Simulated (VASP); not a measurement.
# HfC: parallel tempering

HfC, Fm-3m (no. 225), 8 atoms in the cell. PBE, parallel tempering; PAW potentials Hf, C (PBE set).

Ensemble: parallel tempering; Temperatures (K): 800, 880, 968, 1065; Steps between swap attempts: 5.

## Input

01/INCAR:
```
GGA = PE
PREC = Normal
ENCUT = 400
EDIFF = 1e-05
NELMIN = 4
NELM = 60
ALGO = Fast
LREAL = Auto
LASPH = .TRUE.
ISMEAR = -1
SIGMA = 0.103
ISYM = 0
LWAVE = .FALSE.
LCHARG = .FALSE.
IBRION = 0
NSW = 400
POTIM = 1.0
ISIF = 2
RANDOM_SEED = 49899 0 0
MDALGO = 3
LANGEVIN_GAMMA = 10 10
IMAGES = 4
LTEMPER = .TRUE.
NTEMPER = 5
TEBEG = 800
TEEND = 800
```

02/INCAR:
```
GGA = PE
PREC = Normal
ENCUT = 400
EDIFF = 1e-05
NELMIN = 4
NELM = 60
ALGO = Fast
LREAL = Auto
LASPH = .TRUE.
ISMEAR = -1
SIGMA = 0.103
ISYM = 0
LWAVE = .FALSE.
LCHARG = .FALSE.
IBRION = 0
NSW = 400
POTIM = 1.0
ISIF = 2
RANDOM_SEED = 49900 0 0
MDALGO = 3
LANGEVIN_GAMMA = 10 10
IMAGES = 4
LTEMPER = .TRUE.
NTEMPER = 5
TEBEG = 880
TEEND = 880
```

03/INCAR:
```
GGA = PE
PREC = Normal
ENCUT = 400
EDIFF = 1e-05
NELMIN = 4
NELM = 60
ALGO = Fast
LREAL = Auto
LASPH = .TRUE.
ISMEAR = -1
SIGMA = 0.103
ISYM = 0
LWAVE = .FALSE.
LCHARG = .FALSE.
IBRION = 0
NSW = 400
POTIM = 1.0
ISIF = 2
RANDOM_SEED = 49901 0 0
MDALGO = 3
LANGEVIN_GAMMA = 10 10
IMAGES = 4
LTEMPER = .TRUE.
NTEMPER = 5
TEBEG = 968
TEEND = 968
```

04/INCAR:
```
GGA = PE
PREC = Normal
ENCUT = 400
EDIFF = 1e-05
NELMIN = 4
NELM = 60
ALGO = Fast
LREAL = Auto
LASPH = .TRUE.
ISMEAR = -1
SIGMA = 0.103
ISYM = 0
LWAVE = .FALSE.
LCHARG = .FALSE.
IBRION = 0
NSW = 400
POTIM = 1.0
ISIF = 2
RANDOM_SEED = 49902 0 0
MDALGO = 3
LANGEVIN_GAMMA = 10 10
IMAGES = 4
LTEMPER = .TRUE.
NTEMPER = 5
TEBEG = 1065
TEEND = 1065
```

INCAR:
```
GGA = PE ; PREC = Normal
ENCUT = 400 ; EDIFF = 1E-5
NELMIN = 4 ; NELM = 60
ALGO = Fast ; LREAL = Auto
LASPH = True ; ISMEAR = -1
SIGMA = 0.103 ; ISYM = 0
LWAVE = False ; LCHARG = False
IBRION = 0 ; NSW = 400
POTIM = 1.0 ; ISIF = 2
RANDOM_SEED = 49899 0 0 ; MDALGO = 3
LANGEVIN_GAMMA = 10 10 ; IMAGES = 4
LTEMPER = True ; NTEMPER = 5
TEBEG = 800 ; TEEND = 800
```

KPOINTS:
```
k-points
0
Monkhorst-Pack
  2 2 2
```

01/POSCAR:
```
HfC
1.0
    4.6500000000      0.0000000000      0.0000000000
    0.0000000000      4.6500000000      0.0000000000
    0.0000000000      0.0000000000      4.6500000000
Hf C
4 4
Direct
    0.5000000000      0.0000000000      0.0000000000
    0.5000000000      0.5000000000      0.5000000000
    0.0000000000      0.0000000000      0.5000000000
    0.0000000000      0.5000000000      0.0000000000
    0.0000000000      0.0000000000      0.0000000000
    0.0000000000      0.5000000000      0.5000000000
    0.5000000000      0.0000000000      0.5000000000
    0.5000000000      0.5000000000      0.0000000000
```

02/POSCAR:
```
HfC
1.0
    4.6500000000      0.0000000000      0.0000000000
    0.0000000000      4.6500000000      0.0000000000
    0.0000000000      0.0000000000      4.6500000000
Hf C
4 4
Direct
    0.5000000000      0.0000000000      0.0000000000
    0.5000000000      0.5000000000      0.5000000000
    0.0000000000      0.0000000000      0.5000000000
    0.0000000000      0.5000000000      0.0000000000
    0.0000000000      0.0000000000      0.0000000000
    0.0000000000      0.5000000000      0.5000000000
    0.5000000000      0.0000000000      0.5000000000
    0.5000000000      0.5000000000      0.0000000000
```

03/POSCAR:
```
HfC
1.0
    4.6500000000      0.0000000000      0.0000000000
    0.0000000000      4.6500000000      0.0000000000
    0.0000000000      0.0000000000      4.6500000000
Hf C
4 4
Direct
    0.5000000000      0.0000000000      0.0000000000
    0.5000000000      0.5000000000      0.5000000000
    0.0000000000      0.0000000000      0.5000000000
    0.0000000000      0.5000000000      0.0000000000
    0.0000000000      0.0000000000      0.0000000000
    0.0000000000      0.5000000000      0.5000000000
    0.5000000000      0.0000000000      0.5000000000
    0.5000000000      0.5000000000      0.0000000000
```

04/POSCAR:
```
HfC
1.0
    4.6500000000      0.0000000000      0.0000000000
    0.0000000000      4.6500000000      0.0000000000
    0.0000000000      0.0000000000      4.6500000000
Hf C
4 4
Direct
    0.5000000000      0.0000000000      0.0000000000
    0.5000000000      0.5000000000      0.5000000000
    0.0000000000      0.0000000000      0.5000000000
    0.0000000000      0.5000000000      0.0000000000
    0.0000000000      0.0000000000      0.0000000000
    0.0000000000      0.5000000000      0.5000000000
    0.5000000000      0.0000000000      0.5000000000
    0.5000000000      0.5000000000      0.0000000000
```

Commands:
```
cat potpaw_PBE.64/Hf/POTCAR potpaw_PBE.64/C/POTCAR > POTCAR
mpirun -np 4 vasp_std > vasp.out
```

## Result

Mean potential energy by target temperature, over all images (they swap their temperatures):

| Target temperature (K) | Mean potential energy (eV/atom) |
|---|---|
| 800 | -10.5444 |
| 880 | -10.5327 |
| 968 | -10.5261 |
| 1065 | -10.5195 |

01/OSZICAR:
```
N       E                     dE             d eps       ncg     rms          rms(c)
DAV:   1     0.524177302625E+02    0.52418E+02   -0.11784E+04   168   0.108E+03
DAV:   2    -0.906854248757E+02   -0.14310E+03   -0.13576E+03   251   0.191E+02
DAV:   3    -0.980159468592E+02   -0.73305E+01   -0.72542E+01   203   0.467E+01
DAV:   4    -0.981729518903E+02   -0.15701E+00   -0.15664E+00   198   0.711E+00
DAV:   5    -0.981775686099E+02   -0.46167E-02   -0.46149E-02   198   0.121E+00    0.385E+01
RMM:   6    -0.844876928521E+02    0.13690E+02   -0.58883E+01   172   0.332E+01    0.213E+01
RMM:   7    -0.852328482278E+02   -0.74516E+00   -0.12997E+01   194   0.175E+01    0.762E+00
RMM:   8    -0.849827152122E+02    0.25013E+00   -0.16276E+00   172   0.647E+00    0.259E+00
RMM:   9    -0.849537022637E+02    0.29013E-01   -0.24443E-01   171   0.318E+00    0.917E-01
RMM:  10    -0.849616328180E+02   -0.79306E-02   -0.13607E-01   176   0.166E+00    0.401E-01
RMM:  11    -0.849578186458E+02    0.38142E-02   -0.20070E-02   168   0.781E-01    0.142E-01
RMM:  12    -0.849581677738E+02   -0.34913E-03   -0.80842E-03   175   0.442E-01    0.367E-02
[... left out ...]
    399 T=  1229. E= -.83027695E+02 F= -.84298946E+02 E0= -.84298944E+02  EK= 0.12713E+01 SP= 0.00E+00 SK= 0.00E+00
[... last step whole ...]
       N       E                     dE             d eps       ncg     rms          rms(c)
DAV:   1    -0.843044560965E+02   -0.55116E-02   -0.52607E-02   198   0.246E+00    0.142E-01
RMM:   2    -0.843050892756E+02   -0.63318E-03   -0.70397E-03   168   0.605E-01    0.421E-02
RMM:   3    -0.843051354167E+02   -0.46141E-04   -0.63245E-04   178   0.171E-01    0.406E-02
RMM:   4    -0.843051378483E+02   -0.24317E-05   -0.12877E-04   176   0.689E-02    0.287E-02
RMM:   5    -0.843051392445E+02   -0.13961E-05   -0.24529E-05   109   0.289E-02
    400 T=  1237. E= -.83026250E+02 F= -.84305139E+02 E0= -.84305138E+02  EK= 0.12789E+01 SP= 0.00E+00 SK= 0.00E+00
```

Limits: 400 fs of 8 atoms are too short for converged averages; the cell is only 4.7 Å across, so each atom moves in step with near copies of itself.

VASP 6.6.1 took 894 s on 4 cores (AMD EPYC 9R45 (Zen 5)), a shared host.
